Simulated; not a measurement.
Method: DFT PBE, scalar-relativistic, plane waves, PAW. All cells share a 420 eV cutoff and Γ-centred k meshes spaced at most about 0.3 Å⁻¹ (about 0.25 or finer for metals, 2π included). No spin polarisation.

These are static total energies at zero pressure.

Question: Which of these relaxed structures of Ge2RuW4 is the lowest in energy?
A.

```cif
data_structure
_symmetry_space_group_name_H-M 'R-3m:H'
_symmetry_Int_Tables_number 166
_cell_length_a 4.3943
_cell_length_b 4.3943
_cell_length_c 19.2936
_cell_angle_alpha 90.000
_cell_angle_beta 90.000
_cell_angle_gamma 120.000
_cell_volume 322.65
loop_
_atom_site_label
_atom_site_type_symbol
_atom_site_symmetry_multiplicity
_atom_site_Wyckoff_symbol
_atom_site_fract_x
_atom_site_fract_y
_atom_site_fract_z
_atom_site_occupancy
Ge1 Ge 6 c 0.00000 0.00000 0.28552 1
Ru1 Ru 3 a 0.00000 0.00000 0.00000 1
W1 W 6 c 0.33333 0.66667 0.23593 1
W2 W 6 c 0.00000 0.00000 0.14305 1
```

B.

```cif
data_structure
_symmetry_space_group_name_H-M 'P-4m2'
_symmetry_Int_Tables_number 115
_cell_length_a 4.3126
_cell_length_b 4.3126
_cell_length_c 6.2585
_cell_angle_alpha 90.000
_cell_angle_beta 90.000
_cell_angle_gamma 90.000
_cell_volume 116.40
loop_
_atom_site_label
_atom_site_type_symbol
_atom_site_symmetry_multiplicity
_atom_site_Wyckoff_symbol
_atom_site_fract_x
_atom_site_fract_y
_atom_site_fract_z
_atom_site_occupancy
Ge1 Ge 2 g 0.50000 0.00000 0.71388 1
Ru1 Ru 1 c 0.50000 0.50000 0.50000 1
W1 W 2 g 0.50000 0.00000 0.25227 1
W2 W 1 b 0.50000 0.50000 0.00000 1
W3 W 1 a 0.00000 0.00000 0.00000 1
```

C.

```cif
data_structure
_symmetry_space_group_name_H-M 'Cmmm'
_symmetry_Int_Tables_number 65
_cell_length_a 5.0472
_cell_length_b 8.2963
_cell_length_c 5.1158
_cell_angle_alpha 90.000
_cell_angle_beta 90.000
_cell_angle_gamma 90.000
_cell_volume 214.21
loop_
_atom_site_label
_atom_site_type_symbol
_atom_site_symmetry_multiplicity
_atom_site_Wyckoff_symbol
_atom_site_fract_x
_atom_site_fract_y
_atom_site_fract_z
_atom_site_occupancy
Ge1 Ge 4 e 0.25000 0.75000 0.00000 1
Ru1 Ru 2 b 0.50000 0.00000 0.00000 1
W1 W 4 k 0.00000 0.00000 0.73975 1
W2 W 4 j 0.50000 0.16700 0.50000 1
```

Answer: A. The next of these, C, lies 121 meV/atom higher. Forms: A R-3m; C Cmmm; B P-4m2. Counting Ru or W atoms around Ge (for each partner element, those within 1.25 times its shortest distance or 1.15 times the sum of covalent radii, where it is the nearest in units of that sum or under 1.3): A has Ge 11; C has Ge 10; B has Ge 12. C holds Ge–Ge chains (shortest 2.52 Å) (bonds between like non-metal atoms; other contacts aren't counted). All come from invented guesses. Even the lowest of the cells shown lies +0.12 eV/atom against the elements.

For metals, differences of a few meV/atom aren't resolved. These runs have no spin–orbit coupling, which can matter for W. Cells relaxed within their symmetry can be saddle points. Some types were kept out of the candidates beforehand, so the set may lack a known form.
